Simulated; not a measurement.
# Phonon spectrum of Ti₃AlN

All numbers below come from DFT PBE, scalar-relativistic, plane waves, PAW. Cutoff 420 eV, 10×10×10 k-points (Γ-centred), Fermi-Dirac smearing of 0.15 eV. No spin polarisation. Phonons by linear response, acoustic sum rule imposed.

Relaxed structure:
```xyz
5
Lattice="4.1309 0.0000 0.0000 0.0000 4.1309 0.0000 0.0000 0.0000 4.1309" Properties=species:S:1:pos:R:3 pbc="T T T"
Ti    0.0000    2.0654    2.0654
Ti    2.0654    2.0654    0.0000
Ti    2.0654    0.0000    2.0654
Al    0.0000    0.0000    0.0000
N     2.0654    2.0654    2.0654
```

The cell was found from a structure generator's guess, not taken from experiment. In a metal, frequencies and elastic constants depend on the k mesh and the smearing, soft modes and shear constants most. The q mesh is coarse, so values between its points are rough.

Force constants from linear response on a 2×2×2 q mesh.

Path: Γ–X–M–Γ–R–X | R–M. Only the points of the 2×2×2 mesh were computed; the rest is interpolation, which is rough on so few points. At q = (0.000, -0.500, -0.500) a computed mode is imaginary, 91i cm⁻¹, so the cell is unstable at this level. Distance along the path (Å⁻¹), then the branches (cm⁻¹, negative for imaginary):
```
0.000  0 0 0 197 197 197 252 252 252 267 267 267 627 627 627
0.190  37 37 70 198 198 207 243 246 246 266 266 271 618 626 626
0.380  75 75 119 198 198 218 229 229 235 264 264 283 595 624 624
0.570  113 113 142 186 186 191 212 212 260 263 263 309 566 622 622
0.760  144 144 148 162 162 178 209 209 263 263 267 326 551 622 622
0.951  114 144 156 163 166 195 205 213 262 264 269 327 551 614 620
1.141  48 145 160 163 166 194 217 236 258 267 275 332 552 593 614
1.331  -74 149 155 157 170 180 233 255 260 268 280 348 554 568 608
1.521  -91 153 153 155 171 171 240 254 268 268 281 361 554 554 606
1.790  -55 138 156 162 179 184 228 252 256 270 280 333 566 568 610
2.059  66 100 163 181 193 213 218 224 260 263 276 278 593 595 619
2.328  48 52 100 198 200 213 233 241 242 264 269 270 618 618 625
2.597  0 0 0 197 197 197 252 252 252 267 267 267 627 627 627
2.926  60 60 121 200 200 220 222 238 238 265 270 270 616 616 618
3.255  92 92 154 194 197 197 232 232 258 278 278 291 590 590 595
3.584  88 88 99 197 197 204 265 265 278 288 288 370 563 563 568
3.914  87 87 87 199 199 199 285 285 294 294 294 407 552 552 552
4.183  80 85 102 196 198 204 266 276 284 289 291 383 553 562 566
4.452  78 97 135 185 195 213 225 246 262 280 281 344 553 586 592
4.720  108 133 150 161 190 196 204 216 258 269 271 328 552 611 613
4.989  144 144 148 162 162 178 209 209 263 263 267 326 551 622 622
5.084  84 89 89 198 198 200 281 285 294 294 294 404 553 553 556
5.274  52 103 103 195 195 207 254 284 287 287 287 385 553 553 574
5.465  -59 125 125 187 187 205 220 274 276 276 282 369 554 554 594
5.655  -88 148 148 162 175 175 235 258 269 269 281 362 554 554 605
```

The PBE phonon run behind this took 9.2 min of wall time on one thread of Intel Xeon 6975P-C (Granite Rapids), with a peak memory of 1.4 GiB. Command: `dft run input.yaml --threads 1 --pin off --max-ram 2560MiB --backend cpu --events-out ev --progress --plain --runs-dir out`. The host was shared, so the time is rough. The program was a development build.
